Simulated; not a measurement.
TlAt (space group Cmcm, from a cell of TlI)

Level of theory: DFT, PBEsol, scalar-relativistic, no spin polarisation; plane waves to 600 eV with PAW datasets, 6×6×6 k-mesh, Gaussian smearing of 0.05 eV. The datasets are the program's generated set soft_2.

```
Tl At
1.0
     2.34220   -6.45119    0.00000
     2.34220    6.45119    0.00000
     0.00000    0.00000    5.12709
Tl At
2 2
Direct
  0.60259 0.39741 0.25000
  0.39741 0.60259 0.75000
  0.86320 0.13680 0.25000
  0.13680 0.86320 0.75000
```

The cell came from substitution into a structure type; whether the compound takes it is for experiment to say.

Path: Γ–Y–C0 | Σ0–Γ–Z–A0 | E0–T–Y | Γ–S–R–Z–T, with Γ = (0.000, 0.000, 0.000), Y = (-0.500, 0.500, 0.000), C0 = (-0.283, 0.717, 0.000), Σ0 = (0.283, 0.283, 0.000), Z = (0.000, 0.000, 0.500), A0 = (0.283, 0.283, 0.500), E0 = (-0.283, 0.717, 0.500), T = (-0.500, 0.500, 0.500), S = (0.000, 0.500, 0.000), R = (0.000, 0.500, 0.500) in reciprocal vectors of the calculation's cell.

**Question.** Is it a metal or an insulator, and if it has a gap, where are the band edges on this path?

**Answer.** An insulator with a gap of 1.33 eV on the path, the valence band topping between T and Y and the conduction band bottoming between T and Y; the smallest direct gap is 1.33 eV.

Bands as a text map, energy in eV from the Fermi level (dashes), each leg drawn with the same width:
```
  5.57 |* *    *     **  *****     *****     **  ***       * *          
  5.14 |****    * ***  * **   *   *   *          **  ***  *             
  4.71 |**********      ************** *      *******   ***   *****     
  4.29 |  ****** *      ** ***        **     **** **     * ***     *    
  3.86 |**     **      * ****    *      *****    ****      *  *     ****
  3.43 |********* ***** ******    *      * *** ***** **** *    *        
  3.00 |  * ** ***          *** ** *      **   **   **    ** ** *   ****
  2.57 |          **** **     **    **             ** ** *  *  * ***    
  2.14 |   *    **           ** *     *       *      *  ****            
  1.71 |    *    ******       **       *    ***     *****       *****   
  1.29 |     ********* *                * ** * **    ****            ***
  0.86 |              *                  * **                           
  0.43 |                                                                
  0.00 |----------------------------------------------------------------
 -0.43 |                                                                
 -0.86 |   **  ********       **        *******     *****       ********
 -1.29 |********************** **     **************   ******  * **   **
 -1.71 |*** *  **************** ** ***   *****   *********** ** *  *****
 -2.14 |*****   **    * **** *   **   *     ***  *** ******    *    *   
 -2.57 |   *********** *    * *   ****  *     ***   * ****    **   *    
 -3.00 |****          * ****  ****     *         *** *   ****** ***     
 -3.43 | *             *    **    *   *            **     ****          
 -3.86 |*               ****       ***           **                     
 -4.29 |                                                                
 -4.71 |**               **                      **                     
 -5.14 |  ***************  **                 ***  ***   ***            
 -5.57 |*                *** *    ****       *   **   ***   **          
 -6.00 | **             *   ******    **    *      *       *  ******    
        Γ    Y     CΣ     Γ    Z    AE    T     YΓ     S    R    Z     T
```

Within 0.6 eV of the edges the projected states are 79 % At 6p at the top of the valence band and 79 % Tl 6p at the bottom of the conduction band. Spin–orbit coupling, left out here, shifts 6p levels by as much as this gap and could close it. Crossing the gap moves an electron from the anion's filled p shell to the metal's empty orbitals, as in polar semiconductors.

Run time: 50 s on 4 threads of Arm Neoverse V1, with other jobs on the host, peak memory 1.6 GiB.

Kohn–Sham gaps of semilocal functionals lie under measured ones, often by a third or more. No spin–orbit coupling, a notable omission for heavy elements. The cutoff lies a little under the one recommended for one of the datasets.
